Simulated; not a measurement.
## Elastic constants of BiW: input and output

Level of theory: DFT PBE, scalar-relativistic, plane waves, PAW.

It can be run as:
```bash
dft run input.yaml --threads 1 --pin off --backend cpu --events-out ev --progress --plain --runs-dir out  # memory cap (--max-ram) not shown
```

Input (bare energies are in eV):
```yaml
crystal:
  lattice:
    - [3.3794882872, 0.0, 0.0]
    - [-1.6897441436, 2.9267227085, 0.0]
    - [0.0, 0.0, 4.2789939327]
  atoms:
    - { symbol: Bi, position: [0.6666666667, 0.3333333333, 0.0] }
    - { symbol: W, position: [0.0, 0.0, 0.5] }
basis:
  ecutwfc: 420
kpoints:
  mp_grid: { grid: [15, 15, 10] }
hamiltonian:
  xc: pbe
scf:
  occupations: { method: fermi_dirac, width: 0.15 }
output:
  forces: true
  stress: true
  eigenvalues: true
elastic:
  mode: relaxed_ion
  amplitude: 0.005
```

From the output:
```
--- Elastic constants: 3 strain directions × 4 members + reference (group order 12) ---
  dense FFT box of the reference and of every strained cell: 24×24×30
  strains applied: 11, 33, 23; error gains: componentwise 1.00 (the most a stress slope's error grows in a printed constant), spectral 1.41 (1 for all six strains in a standard setting)
  C = ∂σ_k/∂η_j (tension-positive GPa; Voigt order 11 22 33 23 13 12):
       180.751     77.103    119.876      0.000      0.000      0.000
        77.103    180.751    119.876      0.000      0.000      0.000
       119.881    119.881    231.086      0.000      0.000      0.000
         0.000      0.000      0.000     76.766      0.000      0.000
         0.000      0.000      0.000      0.000     76.766      0.000
         0.000      0.000      0.000      0.000      0.000     51.824
  reference stress σ⁰ (GPa):     -0.001     -0.001      0.003     -0.000     -0.000      0.000
  C* (energy form; C + prestress term) asymmetry max|C*_kj − C*_jk| = 8.156e-3 GPa — a small one proves nothing (zero by symmetry where the batch's group is 432, −43m or m−3m); a large one is finite-difference/SCF noise where every solve ...
  moduli (Voigt/Reuss/Hill, GPa): K = 136.26/128.25/132.25   G = 59.45/54.85/57.15   E = 149.87   ν = 0.311
  mechanically stable: yes (min eigenvalue of sym C = 51.82 GPa)
  harmonic check of the ions' relaxations: strain 23: 1 pair too noisy to judge
  the stresses are not corrected for the forces that the relaxations left standing (`elastic.f_tol`)
  strain η (Voigt 11):  stress-route row diagonal C_11 = 180.75 GPa, energy-path curvature d²(F+E_count+ΔE)/dδ²/Ω₀ = 180.77 GPa
    cells at ±δ against ±2δ: C21 77.14 and 77.25 GPa, apart by 0.06 % of the column's largest entry
         δ    σ_11 (GPa) F (eV) n_scf n_hpsi n_pw
    -1.000e-2      -1.8810      -22778.9139684      11  142524    838   relax 5 steps, max|allowed force component| 2.20e-6 eV/Å
    -5.000e-3      -0.9225      -22778.9158189      11  142350    844   relax 3 steps, max|allowed force component| 9.33e-7 eV/Å
     5.000e-3       0.8851      -22778.9158347      11  142245    854   relax 3 steps, max|allowed force component| 1.01e-6 eV/Å
     1.000e-2       1.7349      -22778.9141002      11  142417    854   relax 3 steps, max|allowed force component| 4.52e-7 eV/Å
  strain η (Voigt 33):  stress-route row diagonal C_33 = 231.09 GPa, energy-path curvature d²(F+E_count+ΔE)/dδ²/Ω₀ = 231.08 GPa
    cells at ±δ against ±2δ: C23 119.92 and 120.05 GPa, apart by 0.06 % of the column's largest entry
         δ    σ_33 (GPa) F (eV) n_scf n_hpsi n_pw
    -1.000e-2      -2.3895      -22778.9133045       9   61707    840   relax 0 steps, max|allowed force component| 3.70e-17 eV/Å
    -5.000e-3      -1.1731      -22778.9156557       4   47304    844   relax 0 steps, max|allowed force component| 2.78e-17 eV/Å
     5.000e-3       1.1377      -22778.9156637       5   50627    855   relax 0 steps, max|allowed force component| 1.02e-16 eV/Å
     1.000e-2       2.2319      -22778.9134370       7   52289    855   relax 0 steps, max|allowed force component| 3.24e-17 eV/Å
  strain η (Voigt 23):  stress-route row diagonal C_44 = 76.77 GPa, energy-path curvature d²(F+E_count+ΔE)/dδ²/Ω₀ = 76.77 GPa
    cells at ±δ against ±2δ: C44 76.76 and 76.72 GPa, apart by 0.04 % of the column's largest entry
         δ    σ_23 (GPa) F (eV) n_scf n_hpsi n_pw
    -1.000e-2      -0.7672      -22778.9154108      11  225073    846   relax 4 steps, max|allowed force component| 9.14e-6 eV/Å
    -5.000e-3      -0.3838      -22778.9161698      11  225350    846   relax 2 steps, max|allowed force component| 2.32e-5 eV/Å
     5.000e-3       0.3838      -22778.9161698      11  225520    846   relax 3 steps, max|allowed force component| 6.17e-6 eV/Å
     1.000e-2       0.7672      -22778.9154108      11  225188    846   relax 4 steps, max|allowed force component| 9.11e-6 eV/Å
```

The cell was built by swapping an element in a database structure (itself possibly hypothetical) and relaxing; it need not be the stable form of this composition. In a metal, frequencies and elastic constants depend on the k mesh and the smearing, soft modes and shear constants most. Spin–orbit coupling is left out, which can shift energies with elements as heavy as these.

Run time: the PBE elastic-constant run behind this (2 atoms in its input) took 9.2 min of wall time on one thread (processor not recorded). The program was a development build.
